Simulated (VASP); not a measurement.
Wanted: the native input for a VASP 6.6.1 run.

* Task: relaxation of cell and atoms
* Functional: AM05
* Potentials or basis: VASP PAW PBE potentials, release 64 (Al, P)
* Cutoff: 600 eV
* k mesh: 8 × 8 × 8
* Occupations: fermi-dirac, width 0.05 eV
* Spin: no spin polarisation
* Further INCAR settings: ALGO = Fast; EDIFF = 1e-06; IBRION = 2; EDIFFG = -0.01; NSW = 40; ISIF = 3

The structure of AlP lies in POSCAR:

```
AlP
1.0
    3.5592335800      0.0000000000      0.0000000000
    0.0000000000      3.5592335800      0.0000000000
    0.0000000000      0.0000000000      3.5592335800
Al P
1 1
Direct
    0.5000000000      0.5000000000      0.5000000000
    0.0000000000      0.0000000000      0.0000000000
```

The cell was built by a generator and needn't be a form met in nature.

One way to write it, as run:

INCAR

```
  PREC = Accurate
  ENCUT = 600
  EDIFF = 1E-6
  ISMEAR = -1
  SIGMA = 0.05
  LREAL = False
  LASPH = True
  NELM = 100
  ALGO = Fast
  ISIF = 3
  LWAVE = False
  LCHARG = False
  GGA = AM
  IBRION = 2
  NSW = 40
  EDIFFG = -0.01
```

KPOINTS

```
Automatic mesh
0
Gamma
  8 8 8
```

Potentials or basis: VASP PAW PBE potentials, release 64 (Al, P).

The run is started by

```sh
$ cat potpaw_PBE.64/Al/POTCAR potpaw_PBE.64/P/POTCAR > POTCAR
$ mpirun -np 1 vasp_std > vasp.out
```

Results of the run:

- Relaxed volume: 14.60 Å³/atom
- Relaxed cell: a = 3.079 Å, b = 3.079 Å, c = 3.079 Å, α = 90.00°, β = 90.00°, γ = 90.00°
- Space group after relaxing (to 0.05 Å): Pm-3m (No. 221)
- Energy gained by relaxing: 637.2 meV/atom
- Ionic steps: 5
- Pressure after relaxing: -0.1 GPa
- Band gap on the k mesh: none (metal or under the smearing width)

Caveat: the volume moved by over 15 % at a fixed basis, so the end points are rough; the PAW data sets were made with another functional, which shifts forces and pressure a little.

It took 20 s on 1 thread of Intel(R) Xeon(R) 6975P-C (Granite Rapids), on a shared host, peak memory 0.16 GiB.
